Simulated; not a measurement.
Method: DFT PBE, scalar-relativistic, plane waves, PAW. Cutoff 420 eV, Γ-centred meshes of about 0.25 Å⁻¹ or finer for metals and 0.3 Å⁻¹ for insulators (2π included), Gaussian smearing. No spin polarisation.

These are static total energies at zero pressure.

Two forms of Zn7O were relaxed alike.

A.

```xyz
8
Lattice="4.5540 0.0000 0.0000 -2.2770 3.9439 0.0000 0.0000 0.0000 7.4912" Properties=species:S:1:pos:R:3 pbc="T T T"
Zn    2.9984    0.0000    1.5702
Zn   -1.4992    2.5967    1.5702
Zn    0.7778    1.3472    1.5702
Zn    2.9984    0.0000    5.9210
Zn   -1.4992    2.5967    5.9210
Zn    0.7778    1.3472    5.9210
Zn    0.0000    0.0000    3.7456
O     0.0000    0.0000    0.0000
```

B.

```xyz
8
Lattice="2.9275 0.0000 0.0000 -1.4638 2.5353 0.0000 0.0000 0.0000 15.3202" Properties=species:S:1:pos:R:3 pbc="T T T"
Zn    1.4638    0.8451   13.9699
Zn    0.0000    1.6902    1.3504
Zn    0.0000    0.0000    3.4342
Zn    0.0000    1.6902    5.5299
Zn    0.0000    0.0000   11.8861
Zn    1.4638    0.8451    9.7903
Zn    0.0000    0.0000    7.6601
O     0.0000    0.0000    0.0000
```

Question: Which is lower in energy, and by how much?

Answer: B is lower, by 124 meV/atom. A has space group P-62m (No. 189), 16.8 Å³/atom and no gap on its mesh; B has space group P-3m1 (No. 164), 14.2 Å³/atom and no gap. The denser one is the lower, and pressure would at first widen the difference. In A, Zn on a site of symmetry m is surrounded by 1 O at 2.21 Å and 7 Zn at 2.60–2.69 Å; Zn on a site of symmetry -62m has 6 Zn at 2.67 Å; around O lie 6 Zn at 2.21 Å. In B, Zn on a site of symmetry 3m has 3 O at 2.16 Å and 3 Zn at 2.68 Å; Zn on a second site of symmetry 3m is surrounded by 6 Zn at 2.68–2.69 Å and 6 Zn at 2.93 Å; O has 6 Zn at 2.16 Å; 2 more sites not described. Both come from trial cells of a structure search, whose lowest cell (P3m1, 14.9 Å³/atom) lies 22 meV/atom below the lower of the two.

Trial moments fell under 0.15 μB along the way in P-62m and P-3m1; another start might hold them. Cells relaxed within their symmetry can be saddle points. Some structure types and database cells were kept out of the candidates from the start, so a known form may be missing.

Both forms place oxygen among six zinc atoms, in a trigonal prism in A and an octahedron in B, so the number of Zn–O contacts can't explain the energy gap. The main difference probably lies in the metal. B stacks close-packed zinc layers between single oxygen sheets, whereas A is a more open framework. With a filled d shell, zinc bonds mainly through diffuse s and p electrons, which generally favour dense packing over directional bonds. The shorter Zn–O contacts in B, 2.16 against 2.21 Å, may add to its advantage.

The metal slab in B is not simply elemental zinc. There the short contacts lie within the close-packed layers, but here they run between layers, while the in-plane distance is 2.93 Å. This suggests that the oxygen sheets stretch the metal laterally and the layers draw together in response. B thus resembles metal and oxide separating within one cell, but its lower energy relative to A does not show that it resists decomposition into zinc and wurtzite ZnO.

Wall-clock times with 8 atoms in the input, where recorded: PBE single point (4 runs), 17 to 60 s each; PBE cell relaxation (3 runs), 2.1 to 8.2 min each. They ran on one thread of AMD EPYC (Zen 3). Launch command: `dft run input.yaml --threads 1 --pin off --max-ram 2560MiB --backend cpu --events-out ev --progress --plain --runs-dir out`. This isn't a like-for-like benchmark. The hosts were shared, and the program was a development build.
